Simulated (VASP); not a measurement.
# NiO (Pm-3m) in VASP: single point with LDA+U

Aim: the single point of NiO with LDA+U.

Everything below comes from runs of VASP 6.6.1. Logs are shortened: lines on timing, memory, paths and dates and some standing lists are left out, and cuts for length are marked.

### Step 1. The structure

The structure is cubic, space group Pm-3m (No. 221). The conventional cell has a = 2.505 Å, b = 2.505 Å, c = 2.505 Å, α = 90.00°, β = 90.00°, γ = 90.00°. Ni (site symmetry m-3m) has 8 O at 2.17 Å as nearest neighbours. O (site symmetry m-3m) has 8 Ni at 2.17 Å as nearest neighbours.

Measurements of this composition are mostly on another form, of space group No. 225.

### Step 2. Single point, LDA+U

Contents of INCAR:

```
SYSTEM = NiO
ALGO     = Normal         ! electronic algorithm
EDIFF    = 1E-7           ! SCF threshold, eV
ENCUT    = 520            ! plane-wave cutoff, eV
ISIF     = 2              ! what is computed and relaxed
ISMEAR   = -1             ! smearing method
LASPH    = .True.         ! aspherical terms in the spheres
LCHARG   = .False.        ! write CHGCAR
LDAU     = .True.         ! DFT+U
LDAUJ    = 0 0          
LDAUL    = 2 -1           ! shell
LDAUPRINT= 1            
LDAUTYPE = 2            
LDAUU    = 6 0            ! U, eV
LMAXMIX  = 4              ! l up to which the mixer works
LREAL    = .False.        ! projectors in reciprocal space
LWAVE    = .False.        ! write WAVECAR
NELM     = 150            ! most SCF steps
PREC     = Accurate       ! precision mode
SIGMA    = 0.05           ! smearing width, eV
```

Contents of KPOINTS:

```
k-points
0
Gamma
  7 7 7
  0 0 0
```

Contents of POSCAR:

```
NiO
1.0
    0.0000000000      2.5046153800      2.5046153800
    2.5046153800      0.0000000000      2.5046153800
    2.5046153800      2.5046153800      0.0000000000
Ni O
2 2
Direct
    0.0000000000      0.0000000000      0.0000000000
    0.5000000000      0.5000000000      0.5000000000
    0.2500000000      0.2500000000      0.2500000000
    0.7500000000      0.7500000000      0.7500000000
```

Potentials or basis: VASP PAW LDA potentials, release 64 (Ni, O).

On the command line:

```sh
$ cat potpaw_LDA.64/Ni/POTCAR potpaw_LDA.64/O/POTCAR > POTCAR
$ mpirun -np 1 vasp_std > vasp.out
```

OUTCAR:

```text
SYSTEM = NiO
   EDIFF = 1E-7
   ENCUT = 520
   ISIF = 2
   ISMEAR = -1
   LASPH = .True.
   LREAL = .False.
   NELM = 150
   PREC = Accurate

 ion  position               nearest neighbor table
   1  0.000  0.000  0.000-   4 2.17   4 2.17   4 2.17   3 2.17   3 2.17   3 2.17   4 2.17   3 2.17
                             2 2.50   2 2.50   2 2.50   2 2.50   2 2.50   2 2.50
   2  0.500  0.500  0.500-   3 2.17   3 2.17   3 2.17   4 2.17   4 2.17   4 2.17   4 2.17   3 2.17
                             1 2.50   1 2.50   1 2.50   1 2.50   1 2.50   1 2.50
   3  0.250  0.250  0.250-   1 2.17   1 2.17   1 2.17   2 2.17   2 2.17   2 2.17   2 2.17   1 2.17

   4  0.750  0.750  0.750-   2 2.17   2 2.17   2 2.17   1 2.17   1 2.17   1 2.17   2 2.17   1 2.17

  LATTYP: Found a face centered cubic cell.
 ALAT       =     5.0092307600

  Lattice vectors:

 A1 = (   0.0000000000,   2.5046153800,   2.5046153800)
 A2 = (   2.5046153800,   0.0000000000,   2.5046153800)
 A3 = (   2.5046153800,   2.5046153800,   0.0000000000)

Analysis of symmetry for initial positions (statically):
=====================================================================
 Subroutine PRICEL returns following result:

  LATTYP: Found a simple cubic cell.
 ALAT       =     2.5046153800

  Lattice vectors:

 A1 = (  -2.5046153800,   0.0000000000,   0.0000000000)
 A2 = (   0.0000000000,   0.0000000000,   2.5046153800)
 A3 = (   0.0000000000,   2.5046153800,   0.0000000000)

   2 primitive cells build up your supercell.

 Routine SETGRP: Setting up the symmetry group for a
 face centered cubic supercell.

 Subroutine GETGRP returns: Found 48 space group operations
 (whereof 48 operations were pure point group operations)
 out of a pool of 48 trial point group operations.

The static configuration has the point symmetry O_h .

Analysis of symmetry for dynamics (positions and initial velocities):
=====================================================================
 Subroutine PRICEL returns following result:

  LATTYP: Found a simple cubic cell.
 ALAT       =     2.5046153800

  Lattice vectors:

 A1 = (  -2.5046153800,   0.0000000000,   0.0000000000)
 A2 = (   0.0000000000,   0.0000000000,   2.5046153800)
 A3 = (   0.0000000000,   2.5046153800,   0.0000000000)

   2 primitive cells build up your supercell.

 Routine SETGRP: Setting up the symmetry group for a
 face centered cubic supercell.

 Subroutine GETGRP returns: Found 48 space group operations
 (whereof 48 operations were pure point group operations)
 out of a pool of 48 trial point group operations.

The dynamic configuration has the point symmetry O_h .

 Subroutine INISYM returns: Found 48 space group operations
 (whereof 48 operations are pure point group operations),
 and found     2 'primitive' translations

----------------------------------------------------------------------------------------

                                     Primitive cell

  volume of cell :      15.7117

  direct lattice vectors                    reciprocal lattice vectors
    -2.504615380  0.000000000  0.000000000    -0.399262900  0.000000000  0.000000000
     0.000000000  0.000000000  2.504615380     0.000000000  0.000000000  0.399262900
     0.000000000  2.504615380  0.000000000     0.000000000  0.399262900  0.000000000

  length of vectors
     2.504615380  2.504615380  2.504615380     0.399262900  0.399262900  0.399262900

  position of ions in fractional coordinates (direct lattice)
     0.000000000  0.000000000  0.000000000
     0.500000000  0.500000000  0.500000000

  ion indices of the primitive-cell ions
   primitive index   ion index
                 1           1
                 2           3

----------------------------------------------------------------------------------------

 KPOINTS: k-points

Automatic generation of k-mesh.
 Grid dimensions read from file:
 generate k-points for:    7    7    7

[... 65 lines left out ...]
   ISYM   =      2    0-nonsym 1-usesym 2-fastsym
   POTIM  = 0.5000    time-step for ionic-motion
   TEBEG  =    0.0;   TEEND  =   0.0 temperature during run
   PSTRESS=    0.0 pullay stress
   NELECT =      32.0000    total number of electrons
   NUPDOWN=      -1.0000    fix difference up-down
   EMIN   =  10.00;   EMAX   =-10.00  energy-range for DOS
   EFERMI =   0.00;   METHOD = LEGACY
   ISMEAR =    -1;   SIGMA  =   0.05  broadening in eV -4-tet -1-fermi 0-gaus
   EFERMI_NEDOS =   21; number of points for ismear=-14 and -15
   IALGO  =     38    algorithm
   IMIX   =      4    mixing-type and parameters
     AMIX     =   0.40;   BMIX     =  1.00
     AMIX_MAG =   1.60;   BMIX_MAG =  1.00
  volume/ion in A,a.u.               =       7.86        53.01
  Fermi-wavevector in a.u.,A,eV,Ry     =   1.647051  3.112476 36.909583  2.712778
  Thomas-Fermi vector in A             =   2.736576
   LORBIT       =      0    0 simple, 1 ext, 2 COOP (PROOUT), +10 PAW based schemes
 LDA+U is selected, type is set to LDAUTYPE =  2
   angular momentum for each species LDAUL =     2   -1
   U (eV)           for each species LDAUU =   6.0  0.0
   J (eV)           for each species LDAUJ =   0.0  0.0
   GGA     = CA    functional components
   LHFCALC =     F    Hartree Fock is set to
   AEXX    =    0.0000 exact exchange contribution
   IVDW    =     0    specifies the selected vdW correction
   LEPSILON=     F    determine dielectric tensor
   LRPA    =     F    only Hartree local field effects (RPA)
 non-spin polarized calculation
  energy-cutoff  :      520.00
  volume of cell :       31.42
 maximum number of plane-waves:       869
   NGX = 13   NGY = 13   NGZ = 13

atom =   1  type =  1  l = 2

 onsite density matrix

spin component  1

  0.8055 -0.0000  0.0000  0.0000 -0.0000
 -0.0000  0.8055 -0.0000 -0.0000 -0.0000
  0.0000 -0.0000  0.9677  0.0000 -0.0000
  0.0000 -0.0000  0.0000  0.8055  0.0000
 -0.0000 -0.0000 -0.0000  0.0000  0.9677

spin component  2

  0.8055 -0.0000  0.0000  0.0000 -0.0000
 -0.0000  0.8055 -0.0000 -0.0000 -0.0000
  0.0000 -0.0000  0.9677  0.0000 -0.0000
  0.0000 -0.0000  0.0000  0.8055  0.0000
 -0.0000 -0.0000 -0.0000  0.0000  0.9677

 occupancies and eigenvectors

  o =  0.8055  v =  0.0000 -0.1896  0.0000 -0.9819 -0.0000  0.0000  0.0000  0.0000  0.0000  0.0000      0.0000  0.0000  0.0000  0.0000  0.0000  0.0000  0.0000  0.0000  0.0000  0.0000
  o =  0.8055  v =  0.0000  0.0000  0.0000  0.0000  0.0000  0.0000 -0.1896  0.0000 -0.9819 -0.0000      0.0000  0.0000  0.0000  0.0000  0.0000  0.0000  0.0000  0.0000  0.0000  0.0000
  o =  0.8055  v =  1.0000  0.0000  0.0000  0.0000  0.0000  0.0000  0.0000  0.0000  0.0000  0.0000      0.0000  0.0000  0.0000  0.0000  0.0000  0.0000  0.0000  0.0000  0.0000  0.0000
  o =  0.8055  v =  0.0000  0.0000  0.0000  0.0000  0.0000  1.0000  0.0000  0.0000  0.0000  0.0000      0.0000  0.0000  0.0000  0.0000  0.0000  0.0000  0.0000  0.0000  0.0000  0.0000
  o =  0.8055  v =  0.0000 -0.9819 -0.0000  0.1896 -0.0000  0.0000  0.0000  0.0000  0.0000  0.0000      0.0000  0.0000  0.0000  0.0000  0.0000  0.0000  0.0000  0.0000  0.0000  0.0000
  o =  0.8055  v =  0.0000  0.0000  0.0000  0.0000  0.0000  0.0000 -0.9819 -0.0000  0.1896 -0.0000      0.0000  0.0000  0.0000  0.0000  0.0000  0.0000  0.0000  0.0000  0.0000  0.0000
  o =  0.9677  v =  0.0000  0.0000  0.0000  0.0000  0.0000  0.0000  0.0000 -1.0000 -0.0000 -0.0089      0.0000  0.0000  0.0000  0.0000  0.0000  0.0000  0.0000  0.0000  0.0000  0.0000
  o =  0.9677  v =  0.0000  0.0000 -1.0000 -0.0000 -0.0089  0.0000  0.0000  0.0000  0.0000  0.0000      0.0000  0.0000  0.0000  0.0000  0.0000  0.0000  0.0000  0.0000  0.0000  0.0000
  o =  0.9677  v =  0.0000 -0.0000 -0.0089 -0.0000  1.0000  0.0000  0.0000  0.0000  0.0000  0.0000      0.0000  0.0000  0.0000  0.0000  0.0000  0.0000  0.0000  0.0000  0.0000  0.0000
  o =  0.9677  v =  0.0000  0.0000  0.0000  0.0000  0.0000  0.0000 -0.0000 -0.0089 -0.0000  1.0000      0.0000  0.0000  0.0000  0.0000  0.0000  0.0000  0.0000  0.0000  0.0000  0.0000

atom =   2  type =  1  l = 2

 onsite density matrix

spin component  1

  0.8055 -0.0000  0.0000  0.0000  0.0000
 -0.0000  0.8055 -0.0000 -0.0000 -0.0000
  0.0000 -0.0000  0.9677  0.0000 -0.0000
  0.0000 -0.0000  0.0000  0.8055  0.0000
  0.0000 -0.0000 -0.0000  0.0000  0.9677

spin component  2

  0.8055 -0.0000  0.0000  0.0000  0.0000
 -0.0000  0.8055 -0.0000 -0.0000 -0.0000
  0.0000 -0.0000  0.9677  0.0000 -0.0000
  0.0000 -0.0000  0.0000  0.8055  0.0000
  0.0000 -0.0000 -0.0000  0.0000  0.9677

 occupancies and eigenvectors

  o =  0.8055  v =  1.0000  0.0000  0.0000  0.0000  0.0000  0.0000  0.0000  0.0000  0.0000  0.0000      0.0000  0.0000  0.0000  0.0000  0.0000  0.0000  0.0000  0.0000  0.0000  0.0000
  o =  0.8055  v =  0.0000  0.8865 -0.0000  0.4628  0.0000  0.0000  0.0000  0.0000  0.0000  0.0000      0.0000  0.0000  0.0000  0.0000  0.0000  0.0000  0.0000  0.0000  0.0000  0.0000
  o =  0.8055  v =  0.0000  0.0000  0.0000  0.0000  0.0000  1.0000  0.0000  0.0000  0.0000  0.0000      0.0000  0.0000  0.0000  0.0000  0.0000  0.0000  0.0000  0.0000  0.0000  0.0000
  o =  0.8055  v =  0.0000  0.0000  0.0000  0.0000  0.0000  0.0000  0.8865 -0.0000  0.4628  0.0000      0.0000  0.0000  0.0000  0.0000  0.0000  0.0000  0.0000  0.0000  0.0000  0.0000
  o =  0.8055  v =  0.0000 -0.4628  0.0000  0.8865 -0.0000  0.0000  0.0000  0.0000  0.0000  0.0000      0.0000  0.0000  0.0000  0.0000  0.0000  0.0000  0.0000  0.0000  0.0000  0.0000
  o =  0.8055  v =  0.0000  0.0000  0.0000  0.0000  0.0000  0.0000 -0.4628  0.0000  0.8865 -0.0000      0.0000  0.0000  0.0000  0.0000  0.0000  0.0000  0.0000  0.0000  0.0000  0.0000
  o =  0.9677  v =  0.0000  0.0000  0.0000  0.0000  0.0000  0.0000  0.0000  0.9998 -0.0000  0.0222      0.0000  0.0000  0.0000  0.0000  0.0000  0.0000  0.0000  0.0000  0.0000  0.0000
  o =  0.9677  v =  0.0000  0.0000  0.9998 -0.0000  0.0222  0.0000  0.0000  0.0000  0.0000  0.0000      0.0000  0.0000  0.0000  0.0000  0.0000  0.0000  0.0000  0.0000  0.0000  0.0000
  o =  0.9677  v =  0.0000  0.0000  0.0000  0.0000  0.0000  0.0000 -0.0000 -0.0222  0.0000  0.9998      0.0000  0.0000  0.0000  0.0000  0.0000  0.0000  0.0000  0.0000  0.0000  0.0000
  o =  0.9677  v =  0.0000 -0.0000 -0.0222  0.0000  0.9998  0.0000  0.0000  0.0000  0.0000  0.0000      0.0000  0.0000  0.0000  0.0000  0.0000  0.0000  0.0000  0.0000  0.0000  0.0000

 number of electron      31.9999991 magnetization

 Free energy of the ion-electron system (eV)
  ---------------------------------------------------
  ext. energy  EPLUGINS =         0.00000000
  ---------------------------------------------------
  free energy    TOTEN  =       -17.92451735 eV

  energy without entropy =      -17.89459680  energy(sigma->0) =      -17.90955708

 E-fermi :   8.4957     XC(G=0): -14.1545

 val. band max:        8.4869571500   @ k =  -0.2857   0.4286   0.1429
 cond. band min:       8.5230212766   @ k =  -0.1429   0.1429   0.0000
 fundamental gap:      0.0360641265
 Fermi energy:         8.4957221271

 k-point     1 :       0.0000    0.0000    0.0000
  band No.  band energies     occupation
      1     -12.0021      2.00000
      2      -8.3357      2.00000
      3       1.0595      2.00000
      4       1.0595      2.00000
      5       1.0595      2.00000
      6       4.0015      2.00000
[... 449 lines left out ...]
     19      16.6749      0.00000
     20      17.4077      0.00000

------------------------ aborting loop because EDIFF is reached ----------------------------------------

  FORCE on cell =-STRESS in cart. coord.  units (eV):
  Direction    XX          YY          ZZ          XY          YZ          ZX
  --------------------------------------------------------------------------------------
  -------------------------------------------------------------------------------------
  Total       -3.0595348     -3.0595348     -3.0595348     -0.0000000      0.0000000      0.0000000
  in kB     -155.9957842   -155.9957842   -155.9957842     -0.0000000      0.0000000      0.0000000
  external PRESSURE =    -155.9957842 kB  Pullay stress =       0.0000000 kB

 VOLUME and BASIS-vectors are now :
 -----------------------------------------------------------------------------
  energy-cutoff  :      520.00
  volume of cell :       31.42
      direct lattice vectors                 reciprocal lattice vectors
     0.000000000  2.504615380  2.504615380    -0.199631450  0.199631450  0.199631450
     2.504615380  0.000000000  2.504615380     0.199631450 -0.199631450  0.199631450
     2.504615380  2.504615380  0.000000000     0.199631450  0.199631450 -0.199631450

 POSITION                                       TOTAL-FORCE (eV/Angst)
 -----------------------------------------------------------------------------------
      0.00000      0.00000      0.00000        -0.000000     -0.000000     -0.000000
      2.50462      2.50462      2.50462         0.000000      0.000000      0.000000
      1.25231      1.25231      1.25231        -0.000000     -0.000000     -0.000000
      3.75692      3.75692      3.75692        -0.000000     -0.000000     -0.000000
 -----------------------------------------------------------------------------------
    total drift:                                0.000000      0.000000      0.000000

  FREE ENERGIE OF THE ION-ELECTRON SYSTEM (eV)
  ---------------------------------------------------
  free  energy   TOTEN  =       -17.9245173534 eV

  energy  without entropy=      -17.8945968033  energy(sigma->0) =      -17.90955708
```

Wall time 13 s (1 thread of Intel Xeon Platinum 8375C at 2.90GHz (Ice Lake), shared host); peak memory 0.14 GiB.

Results:

* Free energy: -17.9245 eV
* Pressure: -15.6 GPa
* Band gap on the k mesh: none (metal or under the smearing width)

Levels at points of the mesh, in eV from the Fermi level:
```csv
k point,band 13,band 14,band 15,band 16,band 17,band 18,band 19,band 20
"(0.00, 0.00, 0.00)",-1.01,-1.01,-1.01,1.07,1.07,1.07,2.84,8.34
```

Eigenvalues of the final occupation matrices:
```csv
site,spin,trace,eigenvalues
site 1 d,1,4.35,0.81 0.81 0.81 0.97 0.97
site 1 d,2,4.35,0.81 0.81 0.81 0.97 0.97
site 2 d,1,4.35,0.81 0.81 0.81 0.97 0.97
site 2 d,2,4.35,0.81 0.81 0.81 0.97 0.97
```

Caveat: the run has no spin polarisation; U without spin polarisation on a metal has little footing.
